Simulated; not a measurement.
A relaxation of cell and atoms of MoS2 on the sites of MgH2 (No. 136) with the program, at the level r2SCAN+rVV10. The starting cell comes from a relaxation with PBEsol.

input.yaml:
```yaml
crystal:
  lattice:
    - [5.8225103034, 0.0, 0.0]
    - [0.0, 5.8225103034, 0.0]
    - [0.0, 0.0, 3.1658907197]
  atoms:
    - { symbol: Mo, position: [0.5, 0.5, 0.5] }
    - { symbol: Mo, position: [0.0, 0.0, 0.0] }
    - { symbol: S, position: [0.7152481978, 0.7152481978, 0.0] }
    - { symbol: S, position: [0.7847518022, 0.2152481978, 0.5] }
    - { symbol: S, position: [0.2847518022, 0.2847518022, 0.0] }
    - { symbol: S, position: [0.2152481978, 0.7847518022, 0.5] }
kpoints:
  mp_grid: { grid: [4, 4, 8] }
hamiltonian:
  xc: r2scan
  dispersion: rvv10
scf:
  occupations: { method: fermi_dirac, width: 0.03 }
relax:
  f_tol: 0.01
  cell: {}
  max_steps: 120
```

Command: `dft run input.yaml --threads 2 --pin off --max-ram 29491MiB --backend cpu --events-out ev --progress --plain --runs-dir out`. It took 48 s on 2 threads of AMD EPYC 7R13 Processor (Zen 3) (shared host), load about 1.6 per core; peak host memory 0.76 GiB.

The output, standing remarks left out:
```
Functional definition: r2SCAN+rVV10
Crystal: 6 atoms, lattice volume = 107.329 Å³
Basis set: ecut = 500 eV, 2727 PW (Γ)
Bands: 32, of which v1, the nominal top of the filled ones, is band 26 counted from 1 (25 counted from 0)
Symmetry: 16 space group operations
Space group: P42/mnm (ITA 136)
k-points: 30 of 128
rVV10 density: all electrons in the spheres
preconditioner: auto → Resta (q_TF=auto, 2.418 Å⁻¹)  ε∞=8.6  [σ=0.030 eV  ℏωp=21.5 eV]
SCF 1 converged in 7 iterations: F = -13556.760935 eV  dr2 = 2.33e-8
relax step 1: F+E_penalty+E_count = -13556.76093529 eV  max|allowed force component| = 7.223e-2 eV/Å  Δτ_max = 0.0000 Å  P = +2.888 GPa  Ω = 107.329 Å³
SCF 2 converged in 7 iterations: F = -13556.782378 eV  dr2 = 7.80e-8
relax step 2: F+E_penalty+E_count = -13556.78237774 eV  max|allowed force component| = 2.245e-2 eV/Å  Δτ_max = 0.0257 Å  P = -0.722 GPa  Ω = 110.521 Å³
SCF 3 converged in 6 iterations: F = -13556.792307 eV  dr2 = 1.44e-7
relax step 3: F+E_penalty+E_count = -13556.79230710 eV  max|allowed force component| = 1.610e-2 eV/Å  Δτ_max = 0.0077 Å  P = -0.038 GPa  Ω = 109.793 Å³
SCF 4 converged in 5 iterations: F = -13556.792543 eV  dr2 = 2.80e-7
relax step 4: F+E_penalty+E_count = -13556.79254328 eV  max|allowed force component| = 1.048e-2 eV/Å  Δτ_max = 0.0008 Å  P = -0.059 GPa  Ω = 109.811 Å³
SCF 5 converged in 5 iterations: F = -13556.792605 eV  dr2 = 1.49e-8
relax step 5: F+E_penalty+E_count = -13556.79260482 eV  max|allowed force component| = 3.067e-5 eV/Å  Δτ_max = 0.0008 Å  P = +0.001 GPa  Ω = 109.753 Å³
SCF 6 converged in 6 iterations: F = -13556.793191 eV  dr2 = 2.30e-11
relax step 6: F+E_penalty+E_count = -13556.79319100 eV  max|allowed force component| = 7.316e-5 eV/Å  Δτ_max = 0.0000 Å  P = +0.003 GPa  Ω = 109.753 Å³  (SCF on a basis re-selected at this cell)
SCF converged after 6 iterations
Free energy (F): -13556.793191 eV
Internal energy: -13556.784146 eV  (E = F + TS)
E sigma→0 (E₀):  -13556.788668 eV
Entropy (-TS):   -0.009045 eV (-1.508 meV/atom)
Fermi energy:    10.369483 eV
--- Per-component energies (eV) ---
  E_band       = -371.241270
  E_kinetic    = 1308.989204
  E_local      = -3237.404947
  E_nonlocal   = 396.215817
  E_hartree    = 1153.562242
  E_xc         = -718.435524
  E_vxc        = -888.924121
  E_paw        = -8871.896952
  E_vpaw       = -308.556114
  E_vtau       = 51.314649
  E_ewald      = -3586.932524
  E_core_change = -0.881474
  E_smearing   = -0.009045
--- Stress (GPa, compression-positive) ---
        0.002043       0.000000       0.000000
        0.000000       0.002043       0.000000
        0.000000       0.000000       0.004265
  P = ⅓ Tr σ = 0.0028 GPa (0.028 kbar)
--- Relaxed structure (5 steps of the walk, 5 accepted, 1 SCFs on fresh bases) ---
  F+E_penalty+E_count = -13556.79319100 eV   max|allowed force component| = 7.316e-5 eV/Å
  cell:  # Å, volume = 109.7529 Å³
    - [5.830092, 0.000000, 0.000000]
    - [0.000000, 5.830092, 0.000000]
    - [0.000000, 0.000000, 3.228980]
  atoms:
    - { symbol: Mo, position: [0.500000, 0.500000, 0.500000] }
    - { symbol: Mo, position: [0.000000, 0.000000, 0.000000] }
    - { symbol: S, position: [0.713045, 0.713045, 0.000000] }
    - { symbol: S, position: [0.786955, 0.213045, 0.500000] }
    - { symbol: S, position: [0.286955, 0.286955, 0.000000] }
    - { symbol: S, position: [0.213045, 0.786955, 0.500000] }
```

The walk took 5 steps and changed the volume by +2.3 %. The last SCF, on a fresh basis, lies 5.4 meV an atom below the first. At the end: space group P4_2/mnm (No. 136), tetragonal; a = 5.830 Å, c = 3.229 Å in the conventional setting, 18.29 Å³ an atom. Around Mo lie 6 S at 2.37–2.39 Å; around S lie 3 Mo at 2.37–2.39 Å.

Simulation only: spin-unpolarised, and no claim that this is the phase found in nature.

Overlapping bands make a metal at that level, for which these meshes are coarse; small forces, stresses and energy differences are uncertain. A small overlap in a semilocal functional can be an artefact that a hybrid or GW lifts.
